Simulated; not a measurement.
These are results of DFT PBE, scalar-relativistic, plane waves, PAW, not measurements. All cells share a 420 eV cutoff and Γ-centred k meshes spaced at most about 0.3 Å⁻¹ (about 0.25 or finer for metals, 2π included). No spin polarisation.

Temperature and zero-point effects are left out.

Two forms of Ti2TeAs4 were relaxed alike.

A.

```cif
data_structure
_symmetry_space_group_name_H-M 'C2/m'
_symmetry_Int_Tables_number 12
_cell_length_a 13.4921
_cell_length_b 3.6505
_cell_length_c 7.2926
_cell_angle_alpha 90.000
_cell_angle_beta 115.652
_cell_angle_gamma 90.000
_cell_volume 323.78
loop_
_atom_site_label
_atom_site_type_symbol
_atom_site_symmetry_multiplicity
_atom_site_Wyckoff_symbol
_atom_site_fract_x
_atom_site_fract_y
_atom_site_fract_z
_atom_site_occupancy
Ti1 Ti 4 i 0.73515 0.50000 0.18423 1
Te1 Te 2 a 0.00000 0.00000 0.00000 1
As1 As 4 i 0.87092 0.00000 0.21617 1
As2 As 4 i 0.82349 0.50000 0.58895 1
```

B.

```cif
data_structure
_symmetry_space_group_name_H-M 'R-3m:H'
_symmetry_Int_Tables_number 166
_cell_length_a 4.7982
_cell_length_b 4.7982
_cell_length_c 24.4218
_cell_angle_alpha 90.000
_cell_angle_beta 90.000
_cell_angle_gamma 120.000
_cell_volume 486.93
loop_
_atom_site_label
_atom_site_type_symbol
_atom_site_symmetry_multiplicity
_atom_site_Wyckoff_symbol
_atom_site_fract_x
_atom_site_fract_y
_atom_site_fract_z
_atom_site_occupancy
Ti1 Ti 6 c 0.66667 0.33333 0.72469 1
Te1 Te 3 b 0.66667 0.33333 0.83333 1
As1 As 6 c 0.00000 0.00000 0.71684 1
As2 As 6 c 0.00000 0.00000 0.94883 1
```

Question: Which is lower in energy, and by how much?

Answer: A is lower, by 115 meV/atom. A has space group C2/m (No. 12), 23.1 Å³/atom and no gap on its mesh; B has space group R-3m (No. 166), 23.2 Å³/atom and no gap. The shortest distance is 2.52 Å (Ti–As) in A and 2.50 Å (As–As) in B. A holds As–As chains (shortest 2.59 Å); B holds As–As pairs (shortest 2.50 Å). In A, Ti has 6 As at 2.52–2.80 Å and 1 Te at 2.86 Å; Te has 2 As at 2.81 Å, 2 Ti at 2.86 Å, 4 As at 3.44 Å and 2 Te at 3.65 Å; around As on its first site lie 3 Ti at 2.52–2.64 Å and 1 Te at 2.81 Å; 1 more site not described. In B, Ti has 7 As at 2.64–2.78 Å and 1 Te at 2.65 Å; Te is surrounded by 2 Ti at 2.65 Å; As on its first site has 4 Ti at 2.64–2.78 Å and 3 As at 2.77 Å; 1 more site not described. Both come from invented guesses. The lowest form computed isn't among them: it has space group P-4m2 (No. 115), 20.0 Å³/atom and lies 6 meV/atom below the best shown.

Spin–orbit coupling, which can matter for Te, is left out. Cells relaxed within their symmetry can be saddle points. Some structure types and database cells were kept out of the candidates from the start, so a known form may be missing.
